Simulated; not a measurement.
The calculation used DFT PBE, scalar-relativistic, plane waves, PAW. Settings: cutoff 420 eV, Γ-centred meshes spaced at most about 0.3 Å⁻¹ (2π included), Gaussian smearing. No spin polarisation in the final relaxations.

Temperature and zero-point effects are left out.

Two relaxed structures of Si3GeO8:

A.

```xyz
12
Lattice="5.3609 0.0000 0.0000 0.0000 5.3609 0.0000 0.0000 0.0000 7.6176" Properties=species:S:1:pos:R:3 pbc="T T T"
Si    0.0000    0.0000    0.0000
Si    2.6805    0.0000    1.8246
Si    0.0000    2.6805    5.7929
Ge    2.6805    2.6805    3.8088
O     4.0178    0.0000    0.9081
O     1.3041    2.6805    4.8475
O     2.6805    1.3041    2.7700
O     0.0000    4.0178    6.7094
O     2.6805    4.0569    2.7700
O     0.0000    1.3431    6.7094
O     1.3431    0.0000    0.9081
O     4.0569    2.6805    4.8475
```

B.

```xyz
12
Lattice="5.0157 0.0000 0.0000 0.0000 5.0157 0.0000 0.0000 0.0000 7.4737" Properties=species:S:1:pos:R:3 pbc="T T T"
Si    0.0000    0.0000    3.7368
Si    2.5078    0.0000    5.5477
Si    0.0000    2.5078    1.9260
Ge    2.5078    2.5078    0.0000
O     3.7574    4.4950    4.6371
O     1.2091    1.9078    1.0082
O     3.1078    1.2091    6.4655
O     0.5207    3.7574    2.8366
O     1.9078    3.8066    6.4655
O     4.4950    1.2583    2.8366
O     1.2583    0.5207    4.6371
O     3.8066    3.1078    1.0082
```

Question: Which form is favoured at zero pressure, and by what margin per atom?

Answer: B is lower, by 41 meV/atom. A has space group P-4m2 (No. 115), 18.2 Å³/atom and a gap of 4.61 eV on its mesh; B has space group P-4 (No. 81), 15.7 Å³/atom and a gap of 5.03 eV. Counting O atoms around Ge and Si (those within 1.25 times the shortest such distance or 1.15 times the sum of covalent radii), A and B both have Si 4, Ge 4. The denser one is the lower, and pressure would at first widen the difference. Both come from invented guesses.

Kohn–Sham gaps at this level usually fall short of measured ones. Cells relaxed within their symmetry can be saddle points. The P-4 cell of Si3GeO8 came from shaking the P-4m2 one.

Run times: of two of the runs behind this (PBE cell relaxation; inputs of 12 atoms), the shorter took 29 s of wall time and the longer 44 s, on one thread of AMD EPYC 9R45 (Zen 5). Launch command: `dft run input.yaml --threads 1 --pin off --max-ram 2560MiB --backend cpu --events-out ev --progress --plain --runs-dir out`. The hosts were shared, and the program was a development build.
